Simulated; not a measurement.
# InGa3N4: rattling a relaxed structure

The cell was found from a structure generator's guess, not taken from experiment.

These are results of an electronic-structure code, DFT PBE, scalar-relativistic, plane waves, PAW, not measurements. Plane waves to 420 eV, a k mesh through Γ of 8×8×8 on the computed 8-atom cell and Gaussian smearing (0.02 eV); no spin polarisation.

The cell below (8 atoms, space group I-42m (No. 121)) is relaxed within its symmetry.

```cif
data_structure
_symmetry_space_group_name_H-M 'P 1'
_symmetry_Int_Tables_number 1
_cell_length_a 5.7096
_cell_length_b 5.7096
_cell_length_c 5.7096
_cell_angle_alpha 131.624
_cell_angle_beta 131.624
_cell_angle_gamma 70.823
_cell_volume 101.87
loop_
_atom_site_label
_atom_site_type_symbol
_atom_site_fract_x
_atom_site_fract_y
_atom_site_fract_z
_atom_site_occupancy
In1 In 0.50000 0.50000 0.00000 1
Ga1 Ga 0.75000 0.25000 0.50000 1
Ga2 Ga 0.25000 0.75000 0.50000 1
Ga3 Ga 0.00000 0.00000 0.00000 1
N1 N 0.89973 0.36482 0.00000 1
N2 N 0.63519 0.63519 0.53492 1
N3 N 0.36482 0.89973 0.00000 1
N4 N 0.10026 0.10026 0.46508 1
```

For the test it was strained at random (σ = 1.5 % a component), the atoms were moved at random (σ = 0.05 Å), and all was relaxed again on a coarse 4×4×4 mesh (in the run’s order of axes) with 0.10 eV smearing, with no symmetry imposed.

**Question.** Does it come back?

**Answer.** It returns, within 1 meV/atom of the unmoved cell on that mesh and with the same symmetry when read at 0.1 Å. No instability shows in this cell; modes of other wave vectors, which need another repeat, aren't tested.

Wall time of the runs with 8 atoms in the input, where recorded: PBE single point, 1.3 s; PBE cell relaxation (2 runs), 16 to 20 s each. They ran on 4 threads of Arm Neoverse V2. Launch command: `dft run input.yaml --threads 4 --pin off --max-ram 8192MiB --backend cpu --events-out ev --progress --plain --runs-dir out`. Each time covers all that its run computed. The hosts were shared, and the program was a development build.
